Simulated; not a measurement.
**In2O3 at a changed volume — ¹¹³In nuclear quadrupole resonance**

Cell: an entry of the Crystallography Open Database (COD), relaxed with PBE at fixed cell and then changed (volume scaled by 1.06, ions relaxed).

```cif
data_In2O3
_symmetry_space_group_name_H-M 'R-3c:H'
_symmetry_Int_Tables_number 167
_cell_length_a 5.5946
_cell_length_b 5.5946
_cell_length_c 14.7946
_cell_angle_alpha 90.000
_cell_angle_beta 90.000
_cell_angle_gamma 120.000
loop_
_atom_site_label
_atom_site_type_symbol
_atom_site_symmetry_multiplicity
_atom_site_Wyckoff_symbol
_atom_site_fract_x
_atom_site_fract_y
_atom_site_fract_z
In In 12 c 0.0000 0.0000 0.8571
O O 18 e 0.9631 0.3333 0.0833
```

One atom of each set is listed; the run and its k-mesh use a cell of 10 atoms with edges of 5.90, 5.90, 5.90 Å.

Computed with an electronic-structure code: DFT, PBE, plane waves and PAW, scalar-relativistic, 420 eV cutoff, Γ-centred 7×7×7 k-points, Fermi–Dirac smearing 0.02 eV.

¹¹³In: I = 9/2, Q = 761.0 mb (year-2017 value). Static lattice, zero field.

(1) The simulated lines lie at 3.13, 6.25, 9.38, 12.5 MHz. What are |C_Q|, η and |V_zz| at In?

Answers

(1) For I = 9/2 and η = 0 the lines are |C_Q|/24 times 1, 2, 3 and 4; η shifts the lowest up most. Here |C_Q| = 75.0 MHz, η = 0.00 and |V_zz| = 4.08 × 10²¹ V/m². The calculation gives V_zz positive; the lines don't show the sign. The site has 6 O at 2.16–2.29 Å.

An axis of threefold or higher order runs through In, so V_zz lies along it and η is zero.

Without spin–orbit coupling (the program notes it for In) the gradients can shift by some per cent, and by up to a factor of two, as the program warns.

Time and hardware: the run behind this (10 atoms in its input) took 13 s (wall time) on 4 threads of Arm Neoverse V2, with a peak memory of 0.66 GiB. Launch command: `dft run input.yaml --threads 4 --pin off --max-ram 8192MiB --backend cpu --events-out ev --progress --plain --runs-dir out`. The host was shared, and the program was a development build.
